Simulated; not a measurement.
What DFT gives for Sr₂CdPt₂

```
Pt Cd Sr
1.0
    -2.06400    2.93028    4.60581
     4.33141   -0.00263    0.10264
     2.06058    2.94855   -4.61931
Pt Cd Sr
2 1 2
Direct
  0.76049 0.51063 0.76079
  0.24964 0.51765 0.24790
  0.00807 0.95809 0.99656
  0.68218 0.17853 0.30604
  0.30635 0.77486 0.69674
```

Method: PBE, no spin polarisation; PAW, plane waves to 420 eV, 4×5×4 (shifted by 0, 0.5, 0 steps) mesh, fermi-dirac occupations (width 0.1 eV), atoms fixed.

Question: Metal or insulator?

Answer: It is a metal, with about 2.1 states/eV a cell as the mean within 0.25 eV of the Fermi level.

Question: Which atom feels the largest force, and which way?

Answer: The largest is on Cd3: 5.84 eV/Å, components (5.83, -0.11, 0.09). It makes 144° with the line to a nearest neighbour, Pt2 at 2.38 Å, pointing away from it.

Question: What does the stress say?

Answer: The pressure is 11.4 GPa (compression positive), so with the atoms held at these fractions the cell would first expand; the forces are large, so a full relaxation may end otherwise. The principal stresses 2.9, 11.0, 20.3 GPa differ, so its shape would change too.

Question: What do density and ELF say about some of the short contacts?

Answer: Pt–Cd at 2.38 Å: least valence density 0.65 e/Å³ and ELF 0.23 there. Sr–Pt at 3.02 Å: least valence density 0.20 e/Å³ and ELF 0.14 there. Sr–Cd at 3.36 Å: least valence density 0.11 e/Å³ and ELF 0.11 there. Both are smooth PAW fields, read partly inside the augmentation spheres.

Origin: a strained cell with displaced atoms, so it need not be a known compound. Caveats: the k mesh is coarse if the cell is a metal; atoms or cell far from equilibrium.

Time and hardware: the run behind this (5 atoms in its input) took 23 s on 2 threads (processor not recorded). The program was a development build.
